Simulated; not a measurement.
Level of theory: DFT PBE, scalar-relativistic, plane waves, PAW. Settings: cutoff 420 eV, Γ-centred meshes spaced at most about 0.3 Å⁻¹, and about 0.25 Å⁻¹ or finer for metals (2π included), Gaussian smearing. No spin polarisation in the final relaxations.

All energies are static (0 K, no zero-point motion).

Compare these two cells of Sc₂GaN₃, each relaxed at this level.

A.

```xyz
6
Lattice="5.5775 0.0000 0.0000 -2.7887 4.8302 0.0000 0.0000 0.0000 3.0062" Properties=species:S:1:pos:R:3 pbc="T T T"
Sc    0.0000    3.2202    0.0000
Sc    2.7887    1.6101    0.0000
Ga    0.0000    0.0000    0.0000
N     2.7887    0.0000    1.5031
N     1.3944    2.4151    1.5031
N    -1.3944    2.4151    1.5031
```

B.

```xyz
6
Lattice="2.8347 1.6366 2.8213 -2.8347 1.6366 2.8213 0.0000 -3.2732 2.8213" Properties=species:S:1:pos:R:3 pbc="T T T"
Sc    0.0000    0.0000    1.6139
Sc    0.0000    0.0000    6.8499
Ga    0.0000    0.0000    4.2319
N    -1.4173   -0.8183    2.8213
N     0.0000    1.6366    2.8213
N     1.4173   -0.8183    2.8213
```

Question: Which form is favoured at zero pressure, and by what margin per atom?

Answer: B is lower, by 17 meV/atom. A has space group P6/mmm (No. 191), 13.5 Å³/atom and no gap on its mesh; B has space group R-3m (No. 166), 13.1 Å³/atom and no gap. Counting N atoms around Ga and Sc (those within 1.25 times the shortest such distance or 1.15 times the sum of covalent radii; the shortest distance is added where it is long for a bond), A has Sc 6, Ga 12 from 3.2 Å and B has Sc 3, Ga 6. The denser one is the lower, and pressure would at first widen the difference. Both come from invented guesses. A third cell relaxed alike, in P-3m1, lies 0.76 eV/atom below the lower of the two.

Cells relaxed within their symmetry can be saddle points.

Cost: 3 of the runs behind this (PBE cell relaxation; inputs of 6 atoms) took 32 s to 1.8 min of wall time each, on one thread of Arm Neoverse V2. Launch command: `dft run input.yaml --threads 1 --pin off --max-ram 2560MiB --backend cpu --events-out ev --progress --plain --runs-dir out`. The hosts were shared with other jobs. The program was a development build.
